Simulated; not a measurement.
An input:

```yaml
crystal:
  lattice:
    - [-1.7417720827, 1.7417720827, 1.7417720827]
    - [1.7417720827, -1.7417720827, 1.7417720827]
    - [1.7417720827, 1.7417720827, -1.7417720827]
  atoms:
    - { symbol: Li, position: [0.0, 0.0, 0.0] }
hamiltonian:
  xc: revpbe
  pseudopotentials:
    kind: paw
    paw:
      Li: "pseudopotentials/Li.paw"
basis:
  ecutwfc: 420
  fft_grid_basis: typed
kpoints:
  mp_grid: { grid: [21, 21, 21], shift: [0, 0, 0] }
magnetization:
  spin_polarized: false
scf:
  occupations: { method: fermi_dirac, width: 0.1 }
output:
  stress: true
```

and its output:

```
Engine: dft, x86_64-unknown-linux-gnu
Pseudopotentials: kind: paw
Pseudopotential: Li, paw, valence charge 3, recommended cutoff 420 eV (normal) 
Functional definition: revPBE
  parameter kappa = 1.245
  parameter beta = 0.06672455060314922
  exchange = pbe_x(kappa = kappa, mu = beta*pi^2/3)
  correlation = pbe_c(beta = beta)
Crystal: 1 atoms, lattice volume = 21.137 Å³
Basis set: ecut = 420 eV, 381 PW (Γ)
Bands: 6, of which v1, the nominal top of the filled ones, is band 2 counted from 1 (1 counted from 0)
Symmetry: 48 space group operations
Space group: Im-3m (ITA 229), of the structure as read, at distance tolerance 2.8e-5 Å
k-points: 286 of 9261
Non-local potential: Li, projectors of the file, l = 0: 3, l = 1: 2, l = 2: 1
PAW form: soft (Blöchl's): semilocal exchange-correlation on the pseudo side does not see the compensation charge
PAW one-centre angular grid: Li, 110 points (default); XC on 64 Gauss nodes
Initial density: superposition of atomic densities (neutral atoms: chi_scale 0, normalization atom), corrected by the library's trained network
Initial wavefunctions: pseudopotential atomic-orbital guess
Functional: x = revpbe(κ = 1.245, μ = 0.2195149727645171), c = pbe(β = 0.06672455060314922)
SCF iter   1: F=—  HF=-205.266881 eV  |F-HF|=—  |Δ(HF+E_count)|=         —  Δρ=1.14e-3  dr2=8.20e-5  ethr=1.77e-3  ⟨swp⟩=4.1  Hψ=13462  notcnv=0
SCF iter   2: F=—  HF=-205.266674 eV  |F-HF|=—  |Δ(HF+E_count)|=   2.07e-4  Δρ=4.83e-4  dr2=1.58e-5  ethr=2.73e-6  ⟨swp⟩=2.1  Hψ=4326  notcnv=0
SCF iter   3: F=—  HF=-205.266641 eV  |F-HF|=—  |Δ(HF+E_count)|=   3.26e-5  Δρ=2.67e-5  dr2=1.58e-7  ethr=5.28e-7  ⟨swp⟩=2.0  Hψ=2141  notcnv=0
iter 4 did not close the SCF: its close was put off for the readings that it lacked (scf_convergence_deferred on its scf_iter line)
SCF iter   4: F=-205.266641 eV  HF=-205.266641 eV  |F-HF|=1.62e-9  |Δ(HF+E_count)|=   9.96e-8  Δρ=3.40e-6  dr2=1.13e-9  ethr=5.25e-9  ⟨swp⟩=1.8  Hψ=2064  notcnv=0
iter 5 did not close the SCF: its close was put off for the readings that it lacked (scf_convergence_deferred on its scf_iter line)
SCF iter   5: F=-205.266641 eV  HF=-205.266641 eV  |F-HF|=1.08e-11  |Δ(HF+E_count)|=   1.35e-9  Δρ=4.38e-7  dr2=2.16e-11  ethr=3.78e-11  ⟨swp⟩=2.5  Hψ=2150  notcnv=0
SCF iter   6: F=-205.266641 eV  HF=-205.266641 eV  |F-HF|=2.84e-14  |Δ(HF+E_count)|=  1.23e-11  Δρ=1.70e-8  dr2=3.41e-14  ethr=1.00e-12  ⟨swp⟩=1.0  Hψ=4430  notcnv=0
SCF 1 converged in 6 iterations: F = -205.266641 eV  dr2 = 3.41e-14
SCF converged after 6 iterations
Free energy (F): -205.266641 eV
Harris-Foulkes:  -205.266641 eV  (|F-HF|=2.84e-14)
Internal energy: -205.250564 eV  (E = F + TS)
E sigma→0 (E₀):  -205.258602 eV
Entropy (-TS):   -0.016077 eV (-16.077 meV/atom)
Fermi energy:    0.971987 eV
--- Per-component energies (eV) ---
  E_band       = -91.898757
  E_kinetic    = 21.073464
  E_local      = -133.493543  (includes V_loc(G=0)·N_el)
  E_nonlocal   = -33.293172
  E_hartree    = 39.689930
  E_xc         = -10.079002
  E_vxc        = -12.890301  (∫ρ·V_xc dr)
  E_paw        = -21.453828  (= ΣΔE_a)
  E_vpaw       = -12.675076  (= ΣTr[D̂ρ^β])
  E_aug_tail   = 0.000013  (compensation charges beyond the density's cutoff)
  E_ewald      = -67.694426
  E_smearing   = -0.016077  (= −TS)
  E_closure    = -0.000000  (closes the sum)
  Σ components = -205.266641   (vs F -205.266641, Δ=0.00e0)
--- Stress (GPa, compression-positive) ---
        0.018324      -0.000000      -0.000000
        0.000000       0.018324       0.000000
       -0.000000       0.000000       0.018324
  P = ⅓ Tr σ = 0.0183 GPa (0.183 kbar)
```

The revPBE equation of state behind this took 2.6 s of wall time on one thread (processor not recorded). The program was a development build.
